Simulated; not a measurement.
## Ti₆Ge₅ at a changed volume — 49Ti nuclear quadrupole resonance

Cell: a diffraction structure from the COD, relaxed with PBE at fixed cell and then changed (volume scaled by 1.04, ions relaxed).

Space group Ibam (No. 72); a = 8.0587, b = 17.1376, c = 5.3019 Å.

```
site  Wyckoff  site symmetry       x       y       z
 Ti1       8j            ..m  0.1125  0.1414  0.0000
 Ti5       8j            ..m  0.2418  0.4373  0.0000
 Ti9       8g            .2.  0.5000  0.8085  0.2500
Ge13       8j            ..m  0.2998  0.2893  0.0000
Ge17       8j            ..m  0.4022  0.0684  0.0000
Ge21       4a            222  0.0000  0.0000  0.7500
```

One atom of each set is listed; the run and its k-mesh use a cell of 22 atoms with edges of 9.83, 9.83, 9.83 Å.

Computed with an electronic-structure code: DFT, PBE, plane waves and PAW, scalar-relativistic, 420 eV cutoff, Γ-centred 8×8×8 k-points, Fermi–Dirac smearing 0.05 eV.

49Ti: I = 7/2, Q = 247.0 mb (year-2017 value). Static lattice, zero field.

Question: At which frequencies do the 49Ti NQR lines lie?

Answer: For I = 7/2 and η = 0 the lines are |C_Q|/14 times 1, 2 and 3; η shifts the lowest up most. At large η the states mix, and weaker lines appear at sums of the main ones; lines under 5 % of the strongest are left out.

```csv
site,atoms,V_zz (10²¹ V/m²),C_Q (MHz),η,line frequencies (MHz)
Ti1,4,2.04,12.2,0.56,"1.54, 1.60, 2.53, 3.14"
Ti5,4,-2.44,-14.6,0.64,"1.90, 2.02, 2.99, 3.92"
Ti9,4,-3.20,-19.1,0.87,"2.51, 3.30, 3.76"
```

Question: And for Ti-47 (I = 5/2, Q = 302.0 mb) on Ti9?

Answer: C_Q scales with Q to -23.4 MHz, with lines at 5.67, 6.31, 12.0 MHz.

The run finds no gap above 0.1 eV (a metal, or nearly one), so the gradients can move by 10 % or more with the k-mesh.

The relaxation (3 steps) took 4.9 min of wall time (19 min of CPU time) and 5 GiB at its peak, on 4 threads of Arm Neoverse V2 (aarch64; 8 cores open to the job, memory cap 8.0 GiB, no GPU), a shared host with a load of 0.5 a core.
